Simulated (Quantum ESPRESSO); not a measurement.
**BN (F-43m): zone-centre phonons**

Which modes does BN (F-43m) have at the zone centre?

Program: Quantum ESPRESSO 7.5. Level of theory: DFT PBE, scalar-relativistic, plane waves, PseudoDojo norm-conserving pseudopotentials. Results are calculated unless marked as measured.

### Step 1. The starting structure

Symmetry: F-43m, No. 216, cubic system. Conventional cell: a = 3.626 Å, b = 3.626 Å, c = 3.626 Å, α = 90.00°, β = 90.00°, γ = 90.00°. Nearest to B lie 4 N at 1.57 Å. N has 4 B at 1.57 Å nearest. Farther neighbours and most contacts between anions are not listed.

Coordinates:

```cif
data_structure
_symmetry_space_group_name_H-M 'F-43m'
_symmetry_Int_Tables_number 216
_cell_length_a 3.6260
_cell_length_b 3.6260
_cell_length_c 3.6260
_cell_angle_alpha 90.000
_cell_angle_beta 90.000
_cell_angle_gamma 90.000
_cell_volume 47.67
loop_
_atom_site_label
_atom_site_type_symbol
_atom_site_symmetry_multiplicity
_atom_site_Wyckoff_symbol
_atom_site_fract_x
_atom_site_fract_y
_atom_site_fract_z
_atom_site_occupancy
B1 B 4 a 0.00000 0.00000 0.00000 1
N1 N 4 c 0.75000 0.25000 0.75000 1
```

### Step 2. A probe with smearing

A cheap run with smearing and empty bands tells whether the crystal has a gap, which decides between fixed occupations and smearing later on.

Input file probe.in:

```
&control
   calculation = 'scf'
   prefix = 'x'
   outdir = './tmp'
   pseudo_dir = './pseudo'
   tprnfor = .true.
   tstress = .true.
   verbosity = 'high'
/
&system
   ibrav = 2
   celldm(1) = 6.85215071
   nat = 2
   ntyp = 2
   ecutwfc = 92.0
   occupations = 'smearing'
   smearing = 'gaussian'
   degauss = 0.01
/
&electrons
   conv_thr = 1.0d-07
   mixing_beta = 0.7
   electron_maxstep = 100
/
ATOMIC_SPECIES
 B      10.8100  B.upf
 N      14.0070  N.upf
ATOMIC_POSITIONS crystal
 B      0.000000000   0.000000000   0.000000000
 N      0.750000000   0.750000000   0.750000000
K_POINTS automatic
 8 8 8 0 0 0
```

Command:

```bash
> OMP_NUM_THREADS=1 mpirun -n 4 pw.x -nk 4 -in probe.in > probe.out
```

What it wrote:

```text
[banners, grids, parts of the stress and lines that vanish by symmetry left out]
Program PWSCF v.7.5
     bravais-lattice index     =            2
     lattice parameter (alat)  =       6.8522  a.u.
[...]
kinetic-energy cutoff     =      92.0000  Ry
     charge density cutoff     =     368.0000  Ry
     scf convergence threshold =      1.0E-07
[...]
Exchange-correlation= PBE
                           (   1   4   3   4   0   0   0)
[...]
24 Sym. Ops. (no inversion) found
[...]
(     0          1          0      )
                  (     0          0          1      )
[...]
(  0.0000000  1.0000000  0.0000000 )
                  (  0.0000000  0.0000000  1.0000000 )
[...]
(     1          0         -1      )
                  (     0          0         -1      )
[...]
(  0.0000000  1.0000000  0.0000000 )
[...]
(    -1          0          1      )
                  (    -1          0          0      )
[...]
(  0.0000000  0.0000000  1.0000000 )
                  (  0.0000000 -1.0000000  0.0000000 )
[...]
number of k points=    29  Gaussian smearing, width (Ry)=  0.0100
[...]
End of self-consistent calculation
[...]
the Fermi energy is    14.9145 ev
!    total energy              =     -26.80559852 Ry
[...]
convergence has been achieved in   6 iterations
[...]
atom    1 type  1   force =     0.00000000    0.00000000    0.00000000
     atom    2 type  2   force =     0.00000000   -0.00000000    0.00000000
[...]
Total force =     0.000000     Total SCF correction =     0.000000
[...]
total   stress  (Ry/bohr**3)                   (kbar)     P=       -8.26
[...]
XML data file, charge density, pseudopotentials, collected wavefunctions

   JOB DONE.
```

Run time: 1.7 s. Hardware: 4 MPI ranks of Arm Neoverse V1, shared host; 6.3 s of CPU time.

Numbers from this step:

```yaml
volume_per_atom: 5.959 Å³
pressure: -0.826 GPa
gap_on_the_k_mesh: 4.522 eV
```

A gap of 4.5 eV opens on this mesh, so the crystal is taken as an insulator; the start stands at -0.83 GPa.

### Step 3. Relaxation

The relaxation runs at a cutoff a fifth above that of the response, since stress converges more slowly with the basis than frequencies do. Forces and stress are brought to rest with tight thresholds.

Input file relax.in:

```
&control
   calculation = 'vc-relax'
   prefix = 'x'
   outdir = './tmp'
   pseudo_dir = './pseudo'
   tprnfor = .true.
   tstress = .true.
   forc_conv_thr = 2.0d-05
   etot_conv_thr = 1.0d-07
   nstep = 40
/
&system
   ibrav = 2
   celldm(1) = 6.85215071
   nat = 2
   ntyp = 2
   ecutwfc = 110
   occupations = 'fixed'
   nbnd = 6
/
&electrons
   conv_thr = 1.0d-11
   mixing_beta = 0.7
   electron_maxstep = 100
/
&ions
/
&cell
   press_conv_thr = 0.2
/
ATOMIC_SPECIES
 B      10.8100  B.upf
 N      14.0070  N.upf
ATOMIC_POSITIONS crystal
 B      0.000000000   0.000000000   0.000000000
 N      0.750000000   0.750000000   0.750000000
K_POINTS automatic
 12 12 12 0 0 0
```

Command:

```bash
> OMP_NUM_THREADS=1 mpirun -n 4 pw.x -nk 4 -in relax.in > relax.out
```

What it wrote:

```text
[banners, grids, parts of the stress and lines that vanish by symmetry left out]
[banner, memory and clock lines left out]
Program PWSCF v.7.5

[...]
kinetic-energy cutoff     =     110.0000  Ry
     charge density cutoff     =     440.0000  Ry
     scf convergence threshold =      1.0E-11
[...]
energy convergence thresh.=      1.0E-07
     force convergence thresh. =      2.0E-05
     press convergence thresh. =      2.0E-01
     Exchange-correlation= PBE
                           (   1   4   3   4   0   0   0)
[...]
24 Sym. Ops. (no inversion) found
[...]
number of k points=    72
[...]
End of self-consistent calculation
[...]
highest occupied, lowest unoccupied level (ev):    11.0109   15.5334
!    total energy              =     -26.80564931 Ry
[...]
convergence has been achieved in  13 iterations
[...]
atom    1 type  1   force =    -0.00000000    0.00000000    0.00000000
     atom    2 type  2   force =     0.00000000    0.00000000   -0.00000000
     Total force =     0.000000     Total SCF correction =     0.000000
[...]
total   stress  (Ry/bohr**3)                   (kbar)     P=       -8.03
[...]
number of bfgs steps    =   0
[...]
CELL_PARAMETERS (alat=  6.85215071)
[...]
ATOMIC_POSITIONS (crystal)
B                0.0000000000        0.0000000000       -0.0000000000
N                0.7500000000        0.7500000000        0.7500000000
[...]
New effective cutoffs (rho, wfc):  440.95  110.29
[...]
End of self-consistent calculation
[...]
highest occupied, lowest unoccupied level (ev):    11.0760   15.6037
!    total energy              =     -26.80565033 Ry
[...]
convergence has been achieved in   6 iterations
[...]
atom    1 type  1   force =    -0.00000000   -0.00000000    0.00000000
     atom    2 type  2   force =     0.00000000    0.00000000    0.00000000
     Total force =     0.000000     Total SCF correction =     0.000000
[...]
total   stress  (Ry/bohr**3)                   (kbar)     P=        7.18
[...]
number of bfgs steps    =   1
[...]
CELL_PARAMETERS (alat=  6.85215071)
[...]
ATOMIC_POSITIONS (crystal)
B                0.0000000000        0.0000000000       -0.0000000000
N                0.7500000000        0.7500000000        0.7500000000
[...]
New effective cutoffs (rho, wfc):  440.39  110.14
[...]
End of self-consistent calculation
[...]
highest occupied, lowest unoccupied level (ev):    11.0453   15.5705
!    total energy              =     -26.80565409 Ry
[...]
convergence has been achieved in   6 iterations
[...]
atom    1 type  1   force =     0.00000000    0.00000000   -0.00000000
     atom    2 type  2   force =     0.00000000    0.00000000   -0.00000000
     Total force =     0.000000     Total SCF correction =     0.000000
[...]
total   stress  (Ry/bohr**3)                   (kbar)     P=       -0.02
[...]
number of bfgs steps    =   2
[...]
small trust_radius: resetting bfgs history
[...]
CELL_PARAMETERS (alat=  6.85215071)
[...]
ATOMIC_POSITIONS (crystal)
B                0.0000000000        0.0000000000       -0.0000000000
N                0.7500000000        0.7500000000        0.7500000000
[...]
New effective cutoffs (rho, wfc):  440.39  110.14
[...]
End of self-consistent calculation
[...]
highest occupied, lowest unoccupied level (ev):    11.0455   15.5707
!    total energy              =     -26.80565409 Ry
[...]
convergence has been achieved in   3 iterations
[...]
atom    1 type  1   force =     0.00000000    0.00000000   -0.00000000
     atom    2 type  2   force =    -0.00000000    0.00000000   -0.00000000
     Total force =     0.000000     Total SCF correction =     0.000000
[...]
total   stress  (Ry/bohr**3)                   (kbar)     P=        0.02
[...]
bfgs converged in   4 scf cycles and   3 bfgs steps
[...]
End of BFGS Geometry Optimization
     Final enthalpy           =     -26.8056540907 Ry
     File ./tmp/x.bfgs deleted, as requested
[...]
CELL_PARAMETERS (alat=  6.85215071)
[...]
ATOMIC_POSITIONS (crystal)
B                0.0000000000        0.0000000000       -0.0000000000
N                0.7500000000        0.7500000000        0.7500000000
[...]
Final scf calculation at the relaxed structure.
[...]
kinetic-energy cutoff     =     110.0000  Ry
     charge density cutoff     =     440.0000  Ry
     scf convergence threshold =      1.0E-13
[...]
press convergence thresh. =      2.0E-01
     Exchange-correlation= PBE
                           (   1   4   3   4   0   0   0)
[...]
24 Sym. Ops. (no inversion) found
[...]
number of k points=    72
[...]
c_bands:  1 eigenvalues not converged
     c_bands:  1 eigenvalues not converged
     c_bands:  1 eigenvalues not converged
     c_bands:  1 eigenvalues not converged
[...]
c_bands:  1 eigenvalues not converged
     c_bands:  1 eigenvalues not converged
[...]
End of self-consistent calculation
[...]
highest occupied, lowest unoccupied level (ev):    11.0455   15.5707
!    total energy              =     -26.80565394 Ry
[...]
convergence has been achieved in  15 iterations
[...]
atom    1 type  1   force =    -0.00000000   -0.00000000   -0.00000000
     atom    2 type  2   force =     0.00000000    0.00000000   -0.00000000
     Total force =     0.000000     Total SCF correction =     0.000000
[...]
total   stress  (Ry/bohr**3)                   (kbar)     P=        0.02
[...]
XML data file, charge density, pseudopotentials, collected wavefunctions
```

Elapsed: 18 s, on 4 MPI ranks.

Little changed from the start: no atom moved by 0.005 Å and no cell edge by 0.1 %.

The last row of the table of steps is pw.x's closing run on a basis chosen anew for the final cell, so its energy can jump.

Numbers from this step:

| Item | Value |
| --- | --- |
| volume per atom | 5.946 Å³ |
| pressure | 0.002 GPa |
| gap on the k-mesh | 4.525 eV |

The volume changes by -0.2 % from the cell with which this run began.

### Step 4. Self-consistent run for the response

The response is built on this ground state, so it is converged far tighter than an energy would need. With a gap, occupations are fixed, which also allows the response to an electric field.

Input file scf.in:

```
&control
   calculation = 'scf'
   prefix = 'x'
   outdir = './tmp'
   pseudo_dir = './pseudo'
   tprnfor = .true.
   tstress = .true.
/
&system
   ibrav = 2
   celldm(1) = 6.84717739
   nat = 2
   ntyp = 2
   ecutwfc = 92.0
   occupations = 'fixed'
   nbnd = 6
/
&electrons
   conv_thr = 1.0d-12
   mixing_beta = 0.7
   electron_maxstep = 100
/
ATOMIC_SPECIES
 B      10.8100  B.upf
 N      14.0070  N.upf
ATOMIC_POSITIONS crystal
 B      0.000000000   0.000000000   0.000000000
 N      0.750000000   0.750000000   0.750000000
K_POINTS automatic
 12 12 12 0 0 0
```

Command:

```bash
> OMP_NUM_THREADS=1 mpirun -n 4 pw.x -nk 4 -in scf.in > scf.out
```

What it wrote:

```text
[banners, grids, parts of the stress and lines that vanish by symmetry left out]
[banner, memory and clock lines left out]
Program PWSCF v.7.5

[...]
kinetic-energy cutoff     =      92.0000  Ry
     charge density cutoff     =     368.0000  Ry
     scf convergence threshold =      1.0E-12
[...]
Exchange-correlation= PBE
                           (   1   4   3   4   0   0   0)
[...]
24 Sym. Ops. (no inversion) found
[...]
number of k points=    72
[...]
c_bands:  1 eigenvalues not converged
[...]
End of self-consistent calculation
[...]
highest occupied, lowest unoccupied level (ev):    11.0455   15.5708
!    total energy              =     -26.80562156 Ry
[...]
convergence has been achieved in  12 iterations
[...]
atom    1 type  1   force =     0.00000000    0.00000000    0.00000000
     atom    2 type  2   force =     0.00000000    0.00000000    0.00000000
     Total force =     0.000000     Total SCF correction =     0.000000
[...]
total   stress  (Ry/bohr**3)                   (kbar)     P=        0.03
[...]
XML data file, charge density, pseudopotentials, collected wavefunctions
```

It took 3.8 s on 4 MPI ranks; 15 s of CPU time.

Read from the output:

| Item | Value |
| --- | --- |
| pressure | 0.003000 GPa |

The cell stands at 0.0030 GPa, close enough for phonons.

(Continued in part 2 of 4.)

[Host names and launcher messages were left out of these logs when they were recorded.]

[Logs are printed without paths, hosts, clocks, repeated set-up lines and the standing remarks that a program may print on its own settings, such as how far it seeks lower states.]

[Hosts, paths, dates, database ids (printed as entryN), source tags and the programs' standing remarks are cut or masked in the printed files.]
